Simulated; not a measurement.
Trial structures of ScTiN2: starts and ends

All numbers below come from an electronic-structure code, DFT PBE, scalar-relativistic, plane waves, PAW. Settings: cutoff 420 eV, Γ-centred meshes spaced at most about 0.3 Å⁻¹, and about 0.25 Å⁻¹ or finer for metals (2π included), Gaussian smearing. No spin polarisation in the final relaxations.

Each guess was relaxed in cell and atoms at zero pressure, within the symmetry of its start. These are static total energies at zero pressure. Coordination counts N atoms around Sc and Ti (those within 1.25 times the shortest such distance or 1.15 times the sum of covalent radii, 1.27 where that leaves under three).

```
guess     made from  start group  V start (Å³/atom)  end group  V end (Å³/atom)  coordination at the end  gap on mesh (eV)  E over the lowest end (meV/atom)
    1  LiNdSe2 type       P4/mmm               14.1     P4/mmm             10.4               Sc 6, Ti 6                 0                                 0
    2  TbAgSn2 type       P4/mmm               12.2          ?                ?                        ?                 ?                                 ?
    3   CaCuO2 type       P4/mmm               11.3     P4/mmm             11.7               Sc 8, Ti 4                 0                               609
    4  NbInSe2 type        P-6m2               13.1      P-6m2             14.0               Sc 6, Ti 2                 0                              1114
```

Guess 2 as it starts:

```
Sc Ti N
1.0
     3.71955    0.00000    0.00000
     0.00000    3.71955    0.00000
     0.00000    0.00000    3.52660
Sc Ti N
1 1 2
Direct
  0.00000 0.00000 0.00000
  0.50000 0.50000 0.00000
  0.00000 0.50000 0.50000
  0.50000 0.00000 0.50000
```

Problem. Fill in the missing row: what does this guess relax into, and where does it rank?

Solution. It ends in Sc and Ti ordered on caesium chloride sites, space group P4/mmm (No. 123), with a = 3.841 Å, c = 2.700 Å, 10.0 Å³/atom and no gap. It lies 1.03 eV/atom over the lowest end, above guess 3 and below guess 4. Counting N atoms around Sc and Ti, this end has Sc 8, Ti 8 and the lowest (guess 1) has Sc 6, Ti 6.

```cif
data_structure
_symmetry_space_group_name_H-M 'P 1'
_symmetry_Int_Tables_number 1
_cell_length_a 3.8410
_cell_length_b 3.8410
_cell_length_c 2.7004
_cell_angle_alpha 90.000
_cell_angle_beta 90.000
_cell_angle_gamma 90.000
_cell_volume 39.84
loop_
_atom_site_label
_atom_site_type_symbol
_atom_site_fract_x
_atom_site_fract_y
_atom_site_fract_z
_atom_site_occupancy
Sc1 Sc 0.00000 0.00000 0.00000 1
Ti1 Ti 0.50000 0.50000 0.00000 1
N1 N 0.00000 0.50000 0.50000 1
N2 N 0.50000 0.00000 0.50000 1
```

The zero of energy is the elements' standard structures at the same level (N₂ as a molecule); no fitted shifts are applied.

Problem. Is the lowest end bound against the elements?

Solution. Yes: its formation energy is −1.78 eV/atom. Whether it is stable depends on the other phases of the system, which aren't compared here.

Cells relaxed within their symmetry can be saddle points. A lower structure may well exist outside this small set. Some types were kept out of the candidates beforehand, so the set may lack a known form.

Time and hardware: 4 of the runs behind this (PBE cell relaxation; inputs of 4 atoms) took 70 s to 2.3 min of wall time each, on one thread of Arm Neoverse V1. Launch command: `dft run input.yaml --threads 1 --pin off --max-ram 2560MiB --backend cpu --events-out ev --progress --plain --runs-dir out`. The hosts were shared with other jobs. The program was a development build.
